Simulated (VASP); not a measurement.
Write the native input for VASP 6.6.1 that does the following.

```
Task                   : single point
Functional             : LDA
Potentials or basis    : VASP PAW LDA potentials, release 64 (Al, P)
Cutoff                 : 520 eV
k mesh                 : 8 × 6 × 8
Occupations            : gaussian, width 0.02 eV
Spin                   : no spin polarisation
Dipole correction      : no
Further INCAR settings : ALGO = Normal; EDIFF = 1e-06; NBANDS = 16
```

The structure of AlP lies in POSCAR:

```
AlP
1.0
    3.8310063354      0.0000000000      0.0000000000
    0.0000000000      5.4178611170      0.0000000000
    0.0000000000      0.0000000000      3.8558132468
Al P
2 2
Direct
    0.0000000000      0.0000000000      0.0000000000
    0.5000000000      0.5000000000      0.5000000000
    0.0000000000      0.2500000000      0.5000000000
    0.5000000000      0.7500000000      0.0000000000
```

The cell was built by a generator and isn't the measured one.

These files were run (other wordings do the same):

INCAR

```
PREC     = Accurate       # precision mode
ENCUT    = 520            # plane-wave cutoff, eV
EDIFF    = 1E-6           # SCF threshold, eV
ISMEAR   = 0              # smearing method
SIGMA    = 0.02           # smearing width, eV
LREAL    = False          # projectors in reciprocal space
LASPH    = True           # aspherical terms in the spheres
NELM     = 100            # most SCF steps
ALGO     = Normal         # electronic algorithm
ISIF     = 2              # what is computed and relaxed
LWAVE    = False          # write WAVECAR
LCHARG   = False          # write CHGCAR
NBANDS   = 16             # bands
```

KPOINTS

```
regular mesh
0
Gamma
  8 6 8
```

Potentials or basis: VASP PAW LDA potentials, release 64 (Al, P).

Run with:

```bash
$ cat potpaw_LDA.64/Al/POTCAR potpaw_LDA.64/P/POTCAR > POTCAR
$ mpirun -np 1 vasp_std > vasp.out
```

Results of the run:

```yaml
Pressure: 0.3 GPa
Largest_force: 0.057 eV/Å
Band_gap_on_the_k_mesh: 1.39 eV
```

Run time: 38 s on 1 thread of Intel(R) Xeon(R) 6975P-C (Granite Rapids), with other jobs on the host, peak memory 0.22 GiB.
